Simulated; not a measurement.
**Energy, volume and coordination in Ga₅Mo**

Level of theory: DFT PBE, scalar-relativistic, plane waves, PAW. All cells share a 420 eV cutoff and Γ-centred k meshes spaced about 0.3 Å⁻¹ or finer (0.25 for metals, 2π included). Cells run with spin keep no moment; the others have no spin polarisation.

Temperature and zero-point effects are left out. Rows are sorted by volume; energies count from the lowest form computed. Coordination counts all near atoms (those within 1.25 times the shortest distance at each site; a plus sign parts nearer from farther groups; a slash parts the counts of unlike sites).

| row | form | source | atoms | coordination | V (Å³/atom) | gap on mesh (eV) | ΔE (meV/atom) |
| --- | --- | --- | --- | --- | --- | --- | --- |
| 1 | P6/mmm | invented | 6 | Ga 5+6/2+12, Mo 2+12 | 16.4 | 0 | 115 |
| 2 | P4/mmm | invented | 6 | Ga 10, Mo 10 | 16.5 | 0 | 0 |
| 3 | P-6m2 | invented | 6 | Ga 12, Mo 12 | 17.7 | 0 | ? |
| 4 | I4/mcm | invented | 12 | Ga 9/2+8, Mo 10 | 18.4 | 0 | 37 |
| 5 | P4/mmm | invented | 6 | Ga 6/10, Mo 10 | 20.0 | 0 | 102 |

The cell of row 3:

```
CELL_PARAMETERS angstrom
2.94415 0.00000 0.00000
-1.47207 2.54971 0.00000
0.00000 0.00000 14.16504
ATOMIC_POSITIONS crystal
Ga 0.66667 0.33333 0.81712
Ga 0.00000 0.00000 0.00000
Ga 0.66667 0.33333 0.18288
Ga 0.00000 0.00000 0.34958
Ga 0.00000 0.00000 0.65042
Mo 0.66667 0.33333 0.50000
```

Problem. Estimate the missing energy, and say where the row ranks.

Solution. 86 meV/atom, which puts it above row 4 and below row 5. Counting all near atoms, row 3 has Ga 12, Mo 12 and the lowest form (row 2) has Ga 10, Mo 10.

An observed structure of this formula, if there is one, may be missing.

For metals, differences of a few meV/atom aren't resolved. Cells relaxed within their symmetry can be saddle points. Some types were kept out of the candidates beforehand, so the set may lack a known form.

Wall times, where recorded: PBE cell relaxation (10 runs, 6 to 12 atoms), 15 s to 7.5 min each on one thread; PBE phonon run, 8.1 min on 3 threads. They ran on Intel Xeon Platinum 8259CL (Skylake/Cascade Lake). Launch command of the longest: `dft run input.yaml --threads 3 --pin off --max-ram 7680MiB --backend cpu --events-out ev --progress --plain --runs-dir out`. Each time covers all that its run computed. The hosts were shared with other jobs. The program was a development build.
